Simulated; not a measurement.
These are results of DFT PBE, scalar-relativistic, plane waves, PAW, not measurements. Settings: cutoff 420 eV, Γ-centred meshes spaced at most about 0.3 Å⁻¹, and about 0.25 Å⁻¹ or finer for metals (2π included), Gaussian smearing. Spin is collinear in cells that carry moments; the others ran without spin or lost their moments.

These are static total energies at zero pressure.

Two forms of YVC4N4 were relaxed alike.

1. (parallel moments up to 1.7 μB)

```
Y V C N
1.0
     6.39745    0.00000    0.00000
     0.00000    6.39745    0.00000
     0.00000    0.00000    6.39745
Y V C N
1 1 4 4
Cartesian
  0.0000 0.0000 0.0000
  3.1987 3.1987 3.1987
  1.3793 1.3793 1.3793
  1.3793 5.0182 5.0182
  5.0182 1.3793 5.0182
  5.0182 5.0182 1.3793
  2.0624 2.0624 2.0624
  2.0624 4.3351 4.3351
  4.3351 2.0624 4.3351
  4.3351 4.3351 2.0624
```

2. (no moments)

```
Y V C N
1.0
     6.25344    0.00000    0.00000
     0.00000    6.25344    0.00000
     0.00000    0.00000    6.25344
Y V C N
1 1 4 4
Direct
  0.50000 0.50000 0.50000
  0.00000 0.00000 0.00000
  0.18313 0.18313 0.18313
  0.18313 0.81688 0.81688
  0.81688 0.18313 0.81688
  0.81688 0.81688 0.18313
  0.29305 0.29305 0.29305
  0.29305 0.70695 0.70695
  0.70695 0.29305 0.70695
  0.70695 0.70695 0.29305
```

Question: Which arrangement of the elements on these sites is preferred, and by what margin?

Answer: Cell 2 is lower, by 115 meV/atom. The two share one framework of sites and differ in which element sits where. Cell 1 has space group P-43m (No. 215), 26.2 Å³/atom and no gap on its mesh; cell 2 has space group P-43m (No. 215), 24.5 Å³/atom and a gap of 0.23 eV. The shortest distance is 1.18 Å (C–N) in cell 1 and 1.19 Å (C–N) in cell 2. Their magnetic states differ too. The denser one is the lower, and pressure would at first widen the difference. Even the lower one lies +0.05 eV/atom against the reference forms of the elements (uncorrected), a margin that errors in the energy of the gaseous reference can exceed. In cell 1, Y has 4 C at 2.39 Å; V is surrounded by 4 N at 1.97 Å; C has 1 N at 1.18 Å and 1 Y at 2.39 Å; around N lie 1 C at 1.18 Å and 1 V at 1.97 Å. In cell 2, Y has 4 N at 2.24 Å; around V lie 4 C at 1.98 Å; C is surrounded by 1 N at 1.19 Å and 1 V at 1.98 Å; around N lie 1 C at 1.19 Å and 1 Y at 2.24 Å. Both come from invented guesses.

Kohn–Sham gaps at this level usually fall short of measured ones. In such compounds of V a zero gap at this level may well be an artefact, since no Hubbard U is applied. The magnetic state reached may not be the lowest. Cells relaxed within their symmetry can be saddle points.
